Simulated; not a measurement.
Level of theory: DFT PBE, scalar-relativistic, plane waves, PAW. All cells share a 420 eV cutoff and Γ-centred k meshes spaced at most about 0.3 Å⁻¹ (about 0.25 or finer for metals, 2π included). No spin polarisation.

All energies are static (0 K, no zero-point motion).

Two relaxed structures of Sc₃TiSe:

A. Space group P6/mmm (No. 191), hexagonal, a = 6.054 Å, c = 4.725 Å. Sc has 4 Sc at 3.03 Å and 2 Ti at 3.03 Å; Ti is surrounded by 2 Se at 2.36 Å and 6 Sc at 3.03 Å; Se has 2 Ti at 2.36 Å.

B. Space group Pm-3m (No. 221), cubic, a = 4.987 Å. Sc is surrounded by 2 Se at 2.49 Å, 4 Ti at 3.53 Å and 8 Sc at 3.53 Å; around Ti lie 12 Sc at 3.53 Å; around Se lie 6 Sc at 2.49 Å.

Question: Which would you expect to be lower, and how large is the difference?

Answer: B is lower, by 0.56 eV/atom. A has space group P6/mmm (No. 191), 30.0 Å³/atom and no gap on its mesh; B has the antiperovskite type, space group Pm-3m (No. 221), 24.8 Å³/atom and no gap. Counting Sc or Ti atoms around Se (for each partner element, those within 1.25 times its shortest distance or 1.15 times the sum of covalent radii, where it is the nearest in units of that sum or under 1.3), A has Se 2 and B has Se 6. The denser one is the lower, and pressure would at first widen the difference. Both come from invented guesses.

Cells relaxed within their symmetry can be saddle points.
